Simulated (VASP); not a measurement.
# CoSn: Mössbauer parameters, 5 variants

CoSn, P6/mmm (no. 191), 6 atoms in the cell. PBE, Moessbauer parameters; PAW potentials Sn_d, Co_sv (PBE set).

| Cell | Quadrupole splitting of Sn (mm/s) | Contact field of Sn (T) |
|---|---|---|
| as given | -3.694 | 0.0 |
| last atom moved along z (Å) = 0.01 | -3.694 | 0.0 |
| last atom moved along z (Å) = 0.02 | -3.693 | 0.0 |
| last atom moved along z (Å) = 0.05 | -3.687 | 0.0 |
| last atom moved along z (Å) = 0.1 | -3.663 | 0.0 |

Limits: These potentials hold the 3s shell of Co in the valence; contact fields depend strongly on where it sits; the Sn sites differ; the column shows the first in the POSCAR.

## Input of the first row

INCAR:
```
SYSTEM = CoSn
GGA = PE
PREC = Accurate
ENCUT = 550
EDIFF = 1E-7
LREAL = .False.
LASPH = .True.
ALGO = Normal
NELM = 120
LWAVE = .False.
LCHARG = .False.
ISMEAR = 1
SIGMA = 0.1
ISPIN = 2
MAGMOM = 0 0 0 2 2 2
LORBIT = 11
LMAXMIX = 4
KPAR = 4
LEFG = .True.
QUAD_EFG = -132 420
LHYPERFINE = .True.
NGYROMAG = -15.9660 10.0771
```

KPOINTS:
```
k-points
0
Gamma
  7 7 8
```

POSCAR:
```
CoSn
1.0
    5.2460399276      0.0000000000      0.0000000000
   -2.6230199638      4.5432038466      0.0000000000
    0.0000000000      0.0000000000      4.1875903000
Sn Co
3 3
Direct
    0.0000000000      0.0000000000      0.0000000000
    0.3333333333      0.6666666667      0.5000000000
    0.6666666667      0.3333333333      0.5000000000
    0.5000000000      0.0000000000      0.0000000000
    0.5000000000      0.5000000000      0.0000000000
    0.0000000000      0.5000000000      0.0000000000
```

Commands:
```
cat potpaw_PBE.64/Sn_d/POTCAR potpaw_PBE.64/Co_sv/POTCAR > POTCAR
mpirun -np 4 vasp_std > vasp.out
```

VASP 6.6.1 took 266 s on 4 cores (Intel Xeon Platinum 8488C (Sapphire Rapids)), a shared host.
